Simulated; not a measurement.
Input and steps of a relaxation of cell and atoms on C (lonsdaleite) (PBEsol). It starts from a supercell of the PBEsol minimum, slightly strained and with each coordinate displaced at random by about 0.03 Å.

```yaml
crystal:
  lattice:
    - [4.9595751221, 0.0234408166, 0.0042069371]
    - [-2.4594872184, 4.2901418762, -0.0107587636]
    - [0.0035025495, -0.0083208846, 4.1789397778]
  atoms:
    - { symbol: C, position: [0.1724038279, 0.344998691, 0.0062011359] }
    - { symbol: C, position: [0.3160191453, 0.1545823541, 0.504431177] }
    - { symbol: C, position: [0.1667229451, 0.3456999479, 0.3854971889] }
    - { symbol: C, position: [0.3345062975, 0.1697088998, 0.8676024427] }
    - { symbol: C, position: [0.1502075795, 0.8220049019, -0.0022968898] }
    - { symbol: C, position: [0.3363076877, 0.6766722155, 0.5135516681] }
    - { symbol: C, position: [0.1632878641, 0.8481007689, 0.3698473964] }
    - { symbol: C, position: [0.3394678407, 0.6638429189, 0.8711993214] }
    - { symbol: C, position: [0.6642574208, 0.3365294425, 0.0018199703] }
    - { symbol: C, position: [0.8416653033, 0.1654685916, 0.496434608] }
    - { symbol: C, position: [0.6702413278, 0.3366363809, 0.3800635197] }
    - { symbol: C, position: [0.8254600185, 0.1698182349, 0.8790030944] }
    - { symbol: C, position: [0.6593893357, 0.8253182754, -0.0086631479] }
    - { symbol: C, position: [0.8416576433, 0.6704391329, 0.497981984] }
    - { symbol: C, position: [0.6612679618, 0.8354438274, 0.3678336782] }
    - { symbol: C, position: [0.8390042776, 0.6729225533, 0.8785583073] }
kpoints:
  mp_grid: { grid: [6, 6, 6] }
hamiltonian:
  xc: pbesol
scf:
  occupations: { method: fermi_dirac, width: 0.05 }
relax:
  f_tol: 0.01
  cell: {}
  max_steps: 120
output:
  write_density: true
  write_potential: true
  elf: true
  volumetric_format: npy
```

The trajectory has 8 recorded frames, each with positions in Å and forces in eV/Å. The last, and any step after a large change of cell, is solved on a basis re-selected at its cell; pressure is positive in compression.

Step 1: energy 0.0 meV/atom from step 1, largest force component 4.931 eV/Å, pressure +7.12 GPa
```xyz
16
Lattice="4.9596 0.0234 0.0042 -2.4595 4.2901 -0.0108 0.0035 -0.0083 4.1789" Properties=species:S:1:pos:R:3:forces:R:3 pbc="T T T"
C     0.0066    1.4841    0.0229   -0.4161   -2.3204   -0.5203
C     1.1889    0.6664    2.1077    1.6730    4.9309   -0.4378
C    -0.0220    1.4838    1.6080    1.3891   -0.8656   -1.4478
C     1.2447    0.7287    3.6252   -1.1634   -1.1315    1.9597
C    -1.2768    3.5301   -0.0178    3.2539    3.5330    0.9302
C     0.0055    2.9066    2.1402   -0.2484   -0.4511   -2.5613
C    -1.2748    3.6392    1.5371    1.4880   -3.4150    0.3278
C     0.0540    2.8487    3.6350   -2.6354    0.7129    0.9608
C     2.4668    1.4593    0.0068    0.0400   -0.4326   -0.1310
C     3.7691    0.7255    2.0763   -2.9745    0.8834    0.8579
C     2.4975    1.4568    1.5875   -0.5481   -0.8633   -0.7384
C     3.6793    0.7406    3.6749    2.1043   -0.3860   -0.7071
C     1.2404    3.5563   -0.0423    0.4319    2.6034    1.8463
C     2.5271    2.8919    2.0774   -2.3053   -0.4880    0.3823
C     1.2261    3.5966    1.5309    1.4980   -0.4686    0.9674
C     2.5091    2.8993    3.6677   -1.5870   -1.8414   -1.6889
```

Step 2: energy -62.3 meV/atom from step 1, largest force component 1.696 eV/Å, pressure +1.39 GPa
```xyz
16
Lattice="5.0093 -0.0295 0.0014 -2.5301 4.3375 -0.0137 0.0013 -0.0127 4.1509" Properties=species:S:1:pos:R:3:forces:R:3 pbc="T T T"
C    -0.0133    1.4666   -0.0051   -0.3175   -0.8189    0.2478
C     1.2197    0.6942    2.0846    0.6922    1.6961   -0.3731
C    -0.0241    1.4539    1.5643    0.4552   -0.1025   -0.5999
C     1.2345    0.7173    3.6188   -0.1221   -0.5464    0.6531
C    -1.3053    3.6014    0.0013    1.3584    1.3056    0.0954
C    -0.0209    2.8858    2.0950   -0.3896    0.3372   -0.8840
C    -1.3021    3.6388    1.5595    0.7906   -1.5041   -0.4048
C    -0.0098    2.8723    3.6234   -1.0103    0.2448    0.3721
C     2.4917    1.4295   -0.0207   -0.4835    0.4222    0.7067
C     3.7516    0.7072    2.0517   -0.6309   -0.1641    0.9605
C     2.4993    1.4379    1.5439   -0.5981   -0.6541    0.0451
C     3.7231    0.6980    3.6302    1.0654   -0.0877   -0.4357
C     1.2165    3.5895   -0.0150    0.1823    0.8565    0.5989
C     2.4903    2.8662    2.0671   -0.6856    0.4269    0.4312
C     1.2170    3.5997    1.5504    0.3098   -0.1995   -0.2199
C     2.4866    2.8830    3.6460   -0.6161   -1.2119   -1.1937
```

Step 3: energy -77.1 meV/atom from step 1, largest force component 0.073 eV/Å, pressure +0.27 GPa
```xyz
16
Lattice="4.9951 0.0009 -0.0002 -2.4967 4.3256 0.0048 -0.0002 0.0046 4.1614" Properties=species:S:1:pos:R:3:forces:R:3 pbc="T T T"
C    -0.0121    1.4513    0.0048    0.0267    0.0387    0.0158
C     1.2380    0.7343    2.0853   -0.0697    0.0141   -0.0118
C    -0.0118    1.4568    1.5628    0.0235   -0.0730    0.0204
C     1.2368    0.7349    3.6430    0.0053    0.0168   -0.0018
C    -1.2592    3.6149    0.0070   -0.0232   -0.0155    0.0095
C    -0.0112    2.8988    2.0874   -0.0083   -0.0490   -0.0138
C    -1.2608    3.6183    1.5650    0.0470   -0.0237    0.0034
C    -0.0111    2.8977    3.6444   -0.0131    0.0263    0.0343
C     2.4850    1.4521    0.0062    0.0492    0.0124   -0.0394
C     3.7357    0.7335    2.0853   -0.0109    0.0497    0.0028
C     2.4859    1.4537    1.5636    0.0323    0.0194   -0.0114
C     3.7349    0.7365    3.6439   -0.0444   -0.0502   -0.0252
C     1.2367    3.6148    0.0080    0.0700    0.0160   -0.0250
C     2.4870    2.8963    2.0863   -0.0115    0.0081    0.0494
C     1.2386    3.6174    1.5659   -0.0217    0.0042   -0.0192
C     2.4872    2.8985    3.6451   -0.0510    0.0057    0.0118
```

Step 4: energy -77.0 meV/atom from step 1, largest force component 0.007 eV/Å, pressure -0.82 GPa
```xyz
16
Lattice="5.0001 0.0001 0.0001 -2.4999 4.3302 0.0000 0.0000 0.0000 4.1631" Properties=species:S:1:pos:R:3:forces:R:3 pbc="T T T"
C    -0.0116    1.4536    0.0036   -0.0023    0.0045   -0.0012
C     1.2383    0.7322    2.0851    0.0065   -0.0021    0.0015
C    -0.0115    1.4540    1.5623   -0.0042   -0.0058   -0.0023
C     1.2384    0.7321    3.6438    0.0013   -0.0007    0.0004
C    -1.2615    3.6188    0.0037   -0.0028    0.0051   -0.0021
C    -0.0116    2.8974    2.0852    0.0039   -0.0003   -0.0013
C    -1.2615    3.6191    1.5624   -0.0022   -0.0039   -0.0024
C    -0.0115    2.8972    3.6439    0.0009   -0.0021   -0.0021
C     2.4885    1.4538    0.0035   -0.0021    0.0009    0.0039
C     3.7386    0.7322    2.0850   -0.0005    0.0003    0.0045
C     2.4886    1.4538    1.5622   -0.0048    0.0008    0.0023
C     3.7384    0.7321    3.6438    0.0074    0.0007    0.0009
C     1.2386    3.6189    0.0036   -0.0033    0.0020    0.0024
C     2.4886    2.8972    2.0852    0.0012    0.0059   -0.0003
C     1.2386    3.6190    1.5623   -0.0023   -0.0016    0.0007
C     2.4885    2.8973    3.6440    0.0035   -0.0038   -0.0049
```

Step 5: energy -77.1 meV/atom from step 1, largest force component 0.001 eV/Å, pressure 0.00 GPa
```xyz
16
Lattice="4.9971 0.0003 0.0001 -2.4983 4.3276 -0.0001 0.0000 -0.0001 4.1607" Properties=species:S:1:pos:R:3:forces:R:3 pbc="T T T"
C    -0.0115    1.4529    0.0036    0.0004    0.0001   -0.0007
C     1.2377    0.7316    2.0840   -0.0002    0.0000   -0.0005
C    -0.0115    1.4529    1.5613    0.0003   -0.0003    0.0004
C     1.2377    0.7316    3.6417   -0.0003    0.0000    0.0006
C    -1.2607    3.6167    0.0035    0.0003    0.0001   -0.0004
C    -0.0114    2.8954    2.0839   -0.0002    0.0001   -0.0005
C    -1.2607    3.6166    1.5613    0.0003   -0.0002    0.0007
C    -0.0114    2.8954    3.6417   -0.0004   -0.0001    0.0006
C     2.4870    1.4530    0.0036    0.0003   -0.0001   -0.0004
C     3.7363    0.7318    2.0840   -0.0005    0.0001   -0.0004
C     2.4870    1.4530    1.5614    0.0002    0.0000    0.0004
C     3.7363    0.7317    3.6418   -0.0002    0.0001    0.0003
C     1.2379    3.6168    0.0035    0.0003    0.0003   -0.0003
C     2.4871    2.8956    2.0839   -0.0004    0.0000   -0.0005
C     1.2379    3.6168    1.5613    0.0002   -0.0003    0.0005
C     2.4871    2.8955    3.6417   -0.0001    0.0002    0.0003
```

Step 6: energy -77.5 meV/atom from step 1, largest force component 0.001 eV/Å, pressure +0.11 GPa
```xyz
16
Lattice="4.9971 0.0003 0.0001 -2.4983 4.3276 -0.0001 0.0000 -0.0001 4.1607" Properties=species:S:1:pos:R:3:forces:R:3 pbc="T T T"
C    -0.0115    1.4529    0.0036   -0.0004    0.0005    0.0006
C     1.2377    0.7316    2.0840    0.0005    0.0000    0.0007
C    -0.0115    1.4529    1.5613   -0.0004   -0.0004   -0.0008
C     1.2377    0.7316    3.6417    0.0006   -0.0003   -0.0006
C    -1.2607    3.6167    0.0035   -0.0005    0.0005    0.0008
C    -0.0114    2.8954    2.0839    0.0005    0.0001    0.0007
C    -1.2607    3.6166    1.5613   -0.0004   -0.0002   -0.0006
C    -0.0114    2.8954    3.6417    0.0005   -0.0005   -0.0006
C     2.4870    1.4530    0.0036   -0.0006    0.0002    0.0008
C     3.7363    0.7318    2.0840    0.0003    0.0001    0.0008
C     2.4870    1.4530    1.5614   -0.0005    0.0000   -0.0009
C     3.7363    0.7317    3.6418    0.0006   -0.0003   -0.0009
C     1.2379    3.6168    0.0035   -0.0006    0.0006    0.0009
C     2.4871    2.8956    2.0839    0.0003    0.0000    0.0007
C     1.2379    3.6168    1.5613   -0.0005   -0.0002   -0.0007
C     2.4871    2.8955    3.6417    0.0007   -0.0002   -0.0009
```

Step 7: energy -77.5 meV/atom from step 1, largest force component 0.000 eV/Å, pressure 0.00 GPa
```xyz
16
Lattice="4.9976 0.0000 0.0000 -2.4988 4.3281 0.0000 0.0000 0.0000 4.1609" Properties=species:S:1:pos:R:3:forces:R:3 pbc="T T T"
C    -0.0116    1.4530    0.0036   -0.0001    0.0000    0.0001
C     1.2378    0.7317    2.0840    0.0001    0.0000    0.0001
C    -0.0116    1.4530    1.5614   -0.0001    0.0000   -0.0001
C     1.2378    0.7317    3.6419    0.0001    0.0000   -0.0001
C    -1.2610    3.6171    0.0036   -0.0001    0.0000    0.0001
C    -0.0116    2.8957    2.0840    0.0001    0.0000    0.0001
C    -1.2610    3.6171    1.5614   -0.0001    0.0000   -0.0001
C    -0.0116    2.8957    3.6419    0.0001    0.0000   -0.0001
C     2.4872    1.4530    0.0036   -0.0001    0.0001    0.0001
C     3.7366    0.7317    2.0840    0.0001    0.0000    0.0001
C     2.4872    1.4530    1.5614   -0.0001    0.0000   -0.0001
C     3.7366    0.7317    3.6419    0.0001    0.0000   -0.0001
C     1.2378    3.6171    0.0036   -0.0001    0.0000    0.0001
C     2.4872    2.8957    2.0840    0.0001    0.0000    0.0001
C     1.2378    3.6171    1.5614   -0.0001    0.0000   -0.0001
C     2.4872    2.8957    3.6419    0.0001    0.0000   -0.0001
```

Step 8: energy -77.5 meV/atom from step 1, largest force component 0.000 eV/Å, pressure 0.00 GPa
```xyz
16
Lattice="4.9976 0.0000 0.0000 -2.4988 4.3281 0.0000 0.0000 0.0000 4.1609" Properties=species:S:1:pos:R:3:forces:R:3 pbc="T T T"
C    -0.0116    1.4530    0.0036   -0.0001    0.0000    0.0001
C     1.2378    0.7317    2.0840    0.0001    0.0000    0.0001
C    -0.0116    1.4530    1.5614   -0.0001    0.0000   -0.0001
C     1.2378    0.7317    3.6419    0.0001    0.0000   -0.0001
C    -1.2610    3.6171    0.0036   -0.0001    0.0001    0.0001
C    -0.0116    2.8957    2.0840    0.0001    0.0000    0.0001
C    -1.2610    3.6171    1.5614   -0.0001    0.0000   -0.0001
C    -0.0116    2.8957    3.6419    0.0001    0.0000   -0.0001
C     2.4872    1.4530    0.0036   -0.0001    0.0001    0.0001
C     3.7366    0.7317    2.0840    0.0001    0.0000    0.0002
C     2.4872    1.4530    1.5614   -0.0001    0.0000   -0.0001
C     3.7366    0.7317    3.6419    0.0001    0.0000   -0.0001
C     1.2378    3.6171    0.0036   -0.0001    0.0000    0.0001
C     2.4872    2.8957    2.0840    0.0001    0.0000    0.0001
C     1.2378    3.6171    1.5614   -0.0001    0.0000   -0.0001
C     2.4872    2.8957    3.6419    0.0001    0.0000   -0.0002
```

The walk took 6 steps and changed the volume by +0.9 %. The last SCF, on a fresh basis, lies 77.5 meV an atom below the first. Final cell: space group P6_3/mmc (No. 194), hexagonal; a = 2.499 Å, c = 4.161 Å in the conventional setting, 5.63 Å³ an atom. C is surrounded by 4 C at 1.53–1.56 Å.

Wall time 31 s on 1 × NVIDIA H100 80GB HBM3 with 2 threads of AMD EPYC 7R13 Processor (Zen 3), with other jobs on the host, load about 1.7 per core; peak host memory 1.2 GiB.

The values are computed, spin-unpolarised, and not measurements.
